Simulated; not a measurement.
The elements of this relaxed trial crystal are hidden behind letters.

```
lattice vectors (Å)
   3.9528   -4.1206    0.0000
   3.9528    4.1206    0.0000
   0.0000    0.0000    3.4197
fractional positions
X 0.7471 0.7471 0.5000
X 0.2529 0.2529 0.5000
X 0.6991 0.3009 0.0000
X 0.3009 0.6991 0.0000
Z 0.0000 0.0000 0.0000
```

All numbers below come from DFT PBE, scalar-relativistic, plane waves, PAW. Settings of the last relaxation (5-atom cell): 420 eV, 6×6×10 k points, Gaussian smearing of 0.10 eV, no spin polarisation.

```
Space group                               : Cmmm (No. 65)
Conventional cell                         : a = 7.906 Å, b = 8.241 Å, c = 3.420 Å
Volume per atom                           : 22.28 Å³
Density                                   : 5.97 g/cm³
Energy over the elements                  : −0.28 eV/atom
Gap on the 6×6×10 mesh of the 5-atom cell : 0 eV (a metal)
```

Energies are uncorrected and count from the elements' standard states at the same level.

Problem. X is a d-block element of period 5 and Z is a p-block element of period 3. Which elements are they?

Solution. X = Zr, Z = Cl, so the formula is Zr4Cl. Density times volume gives a mean mass of 5.97 × 22.28/1.6605 = 80.1 u per atom, and this set has 80.1 u. Zr on a site of symmetry 2mm has 2 Cl at 2.63 Å, 4 Zr at 3.07 Å, 2 Zr at 3.42 Å and 4 Zr at 3.62 Å; Zr on a site of symmetry m2m is surrounded by 1 Cl at 2.48 Å, 4 Zr at 3.07 Å, 3 Zr at 3.28–3.42 Å and 4 Zr at 3.62 Å; Cl has 2 Zr at 2.48 Å and 4 Zr at 2.63 Å. Other sets within the hints have nearly the same mass, so mass alone doesn't settle it; this one was computed.

A structure relaxed within its symmetry needn't be a true minimum. Another cell of the same search, in P-3m1, lies 209 meV/atom lower, so this cell isn't the stable form at this level.

Wall times, where recorded: PBE single point (5 atoms), 13 s; PBE cell relaxation (3 runs, 5 to 10 atoms), 18 s to 2.9 min each. They ran on one thread of Intel Xeon 6975P-C (Granite Rapids). Launch command: `dft run input.yaml --threads 1 --pin off --max-ram 2560MiB --backend cpu --events-out ev --progress --plain --runs-dir out`. This isn't a like-for-like benchmark. The hosts were shared, and the program was a development build.
